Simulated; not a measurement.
The calculation used DFT PBE, scalar-relativistic, plane waves, PAW. Settings: cutoff 420 eV, Γ-centred meshes spaced at most about 0.3 Å⁻¹, and about 0.25 Å⁻¹ or finer for metals (2π included), Gaussian smearing. No spin polarisation.

All energies are static (0 K, no zero-point motion).

Two forms of CdTeSe₃ were relaxed alike.

A.

```
Cd Te Se
1.0
     5.36256    0.00000    0.00000
     0.00000    5.36256    0.00000
     0.00000    0.00000    5.36256
Cd Te Se
1 1 3
Direct
  0.00000 0.00000 0.00000
  0.50000 0.50000 0.50000
  0.00000 0.50000 0.50000
  0.50000 0.00000 0.50000
  0.50000 0.50000 0.00000
```

B.

```
Cd Te Se
1.0
     5.45633    0.00000    0.00000
     0.00000    5.45633    0.00000
     0.00000    0.00000    6.18965
Cd Te Se
1 1 3
Cartesian
  0.0000 0.0000 2.2489
  2.7282 2.7282 3.5889
  0.0000 2.7282 2.6657
  2.7282 2.7282 5.9922
  2.7282 0.0000 2.6657
```

Question: Which is lower in energy, and by how much?

Answer: B is lower, by 0.38 eV/atom. A has the cubic perovskite type, space group Pm-3m (No. 221), 30.8 Å³/atom and no gap on its mesh; B has space group P4mm (No. 99), 36.9 Å³/atom and no gap. Counting Se atoms around Cd and Te (those within 1.25 times the shortest such distance or 1.15 times the sum of covalent radii; a plus sign parts nearer from farther groups; the shortest distance is added where it is long for a bond), A has Cd 12 from 3.8 Å, Te 6 and B has Cd 4, Te 1+4. Both come from invented guesses.

No dispersion correction is applied, so the spacing and binding between layers, chains or molecules are poorly described (P4mm), and this can change margins and order among such cells. These runs have no spin–orbit coupling, which can matter for Te. The zero gap of Pm-3m, P4mm may come from the functional, which often closes small gaps. Cells relaxed within their symmetry can be saddle points.
